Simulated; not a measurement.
## Band table of GeSO (1T layer)

```xyz
3
Lattice="3.3833 0.0000 0.0000 -1.6916 2.9300 0.0000 0.0000 0.0000 18.3614" Properties=species:S:1:pos:R:3 pbc="T T T"
Ge    0.0000    0.0000    9.4333
O     0.0000    1.9533   10.3614
S     1.6916    0.9767    8.0000
```

The layer was relaxed from a prototype, whose stability wasn't tested.

All numbers are PBE results (scalar-relativistic) from the program, with a Γ-centred 15×15×1 k mesh, Fermi–Dirac smearing of 0.02 eV, no spin polarisation. Methods: LAPW: all electrons, basis error target 1 meV/atom.

This run: both vectors of the relaxed plane scaled by 1.06.

Where bands touch without spin–orbit coupling, it can open a gap.

Path points, in fractions of the reciprocal vectors: Γ (0.000, 0.000, 0.000), M (0.500, 0.000, 0.000), K (0.333, 0.333, 0.000). Levels in eV from the valence-band top; bands 10 to 25, counted from the lowest band of the run. The gap is 0.65 eV.

```
# k(1/Å) point b10 b11 b12 b13 b14 b15 b16 b17 b18 b19 b20 b21 b22 b23 b24 b25
0.000 Γ -24.66 -24.64 -24.64 -24.61 -24.61 -17.70 -13.23 -5.55 -2.26 -2.26 -1.01 0.00 0.00 0.65 4.36 5.97
0.268 - -24.65 -24.64 -24.64 -24.62 -24.61 -17.59 -13.08 -5.71 -2.82 -2.46 -1.08 -0.84 -0.11 1.27 4.64 5.95
0.536 - -24.66 -24.64 -24.64 -24.62 -24.60 -17.34 -12.64 -6.37 -3.73 -2.90 -2.13 -0.81 -0.36 1.81 4.36 6.62
0.804 - -24.68 -24.64 -24.64 -24.62 -24.59 -17.05 -12.07 -7.39 -4.58 -3.28 -2.25 -0.84 -0.57 1.44 4.79 6.81
1.072 M -24.68 -24.64 -24.64 -24.61 -24.59 -16.92 -11.76 -7.92 -4.91 -3.43 -2.11 -0.89 -0.65 1.14 5.05 6.88
1.227 - -24.68 -24.64 -24.64 -24.61 -24.59 -16.91 -11.72 -7.94 -4.86 -3.63 -2.20 -0.93 -0.77 1.39 5.41 6.81
1.382 - -24.68 -24.64 -24.63 -24.61 -24.59 -16.87 -11.60 -8.03 -4.69 -4.00 -2.60 -1.08 -0.76 1.87 6.17 6.46
1.537 - -24.67 -24.65 -24.63 -24.61 -24.60 -16.84 -11.47 -8.16 -4.49 -4.20 -3.21 -1.06 -0.76 2.25 6.05 6.70
1.691 K -24.67 -24.65 -24.63 -24.61 -24.60 -16.82 -11.40 -8.24 -4.45 -4.12 -3.57 -0.99 -0.80 2.37 5.92 6.82
2.001 - -24.67 -24.65 -24.63 -24.62 -24.59 -16.93 -11.75 -7.74 -4.63 -3.83 -2.77 -1.30 -0.63 2.21 5.94 6.57
2.310 - -24.66 -24.64 -24.64 -24.62 -24.60 -17.24 -12.46 -6.62 -3.97 -3.35 -1.91 -1.17 -0.57 2.04 5.03 6.35
2.620 - -24.65 -24.64 -24.64 -24.62 -24.61 -17.56 -13.03 -5.77 -2.89 -2.64 -1.17 -0.84 -0.24 1.40 4.72 5.86
2.929 Γ -24.66 -24.64 -24.64 -24.61 -24.61 -17.70 -13.23 -5.55 -2.26 -2.26 -1.01 0.00 0.00 0.65 4.36 5.97
```

The run behind this (3 atoms in its input) took 2.1 min of wall time on one thread of Intel Xeon Platinum 8375C (Ice Lake), with a peak memory of 0.67 GiB. The command was `dft run input.yaml --threads 1 --pin off --max-ram 3584MiB --backend cpu --events-out ev --progress --plain --runs-dir out`. The host was shared, and the program was a development build.
